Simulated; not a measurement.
Method: DFT PBE, scalar-relativistic, plane waves, PAW. Cutoff 420 eV, Γ-centred meshes of about 0.25 Å⁻¹ or finer for metals and 0.3 Å⁻¹ for insulators (2π included), Gaussian smearing. No spin polarisation.

Temperature and zero-point effects are left out.

Two forms of Hf₄Ge₂W were relaxed alike.

A.

```yaml
crystal:
  lattice:
    - [6.27812, 0.00000, 0.00000]
    - [0.00000, 6.27812, 0.00000]
    - [0.00000, 0.00000, 3.51682]
  atoms:
    - { symbol: Hf, position: [0.25759, 0.25759, 0.00000] }
    - { symbol: Hf, position: [0.74241, 0.74241, 0.00000] }
    - { symbol: Hf, position: [0.74241, 0.25759, 0.00000] }
    - { symbol: Hf, position: [0.25759, 0.74241, 0.00000] }
    - { symbol: Ge, position: [0.50000, 0.00000, 0.50000] }
    - { symbol: Ge, position: [0.00000, 0.50000, 0.50000] }
    - { symbol: W, position: [0.00000, 0.00000, 0.50000] }
```

B.

```yaml
crystal:
  lattice:
    - [-1.73523, 1.73523, 11.03876]
    - [1.73523, -1.73523, 11.03876]
    - [1.73523, 1.73523, -11.03876]
  atoms:
    - { symbol: Hf, position: [0.42987, 0.42987, 0.00000] }
    - { symbol: Hf, position: [0.57013, 0.57013, 0.00000] }
    - { symbol: Hf, position: [0.70845, 0.70845, 0.00000] }
    - { symbol: Hf, position: [0.29155, 0.29155, 0.00000] }
    - { symbol: Ge, position: [0.13855, 0.13855, 0.00000] }
    - { symbol: Ge, position: [0.86145, 0.86145, 0.00000] }
    - { symbol: W, position: [0.00000, 0.00000, 0.00000] }
```

**Question.** Which would you expect to be lower, and how large is the difference?

**Answer.** B is lower, by 143 meV/atom. A has space group P4/mmm (No. 123), 19.8 Å³/atom and no gap on its mesh; B has space group I4/mmm (No. 139), 19.0 Å³/atom and no gap. Counting Hf or W atoms around Ge (for each partner element, those within 1.25 times its shortest distance or 1.15 times the sum of covalent radii, where it is the nearest in units of that sum or under 1.3; a plus sign parts groups by distance over the sum of covalent radii), A has Ge 8+2 and B has Ge 10. The denser one is the lower, and pressure would at first widen the difference. In A, Hf has 4 Ge at 2.83 Å, 2 W at 2.88 Å, 2 Hf at 3.04 Å, 2 Hf at 3.23 Å and 2 Hf at 3.52 Å; Ge has 8 Hf at 2.83 Å, 2 W at 3.14 Å and 2 Ge at 3.52 Å; W has 8 Hf at 2.88 Å, 4 Ge at 3.14 Å and 2 W at 3.52 Å. In B, around Hf on its first site lie 4 Ge at 2.88 Å, 4 W at 2.90 Å, 2 Hf at 3.05–3.10 Å and 4 Hf at 3.47 Å; around Ge lie 8 Hf at 2.88–2.90 Å, 1 W at 3.06 Å, 1 Hf at 3.38 Å and 4 Ge at 3.47 Å; W has 8 Hf at 2.90 Å, 2 Ge at 3.06 Å and 4 W at 3.47 Å; 1 more site not described. Both come from trial cells of a structure search.

These runs have no spin–orbit coupling, which can matter for Hf and W. With atoms moved at random, B came back. A had no clear such test and can be a saddle point.

Of two of the runs behind this (PBE cell relaxation; inputs of 7 atoms), the shorter took 5.1 min of wall time and the longer 10 min, on one thread of Intel Xeon at 2.7 GHz. Launch command: `dft run input.yaml --threads 1 --pin off --max-ram 2560MiB --backend cpu --events-out ev --progress --plain --runs-dir out`. The hosts were shared, so the times are rough. The program was a development build.
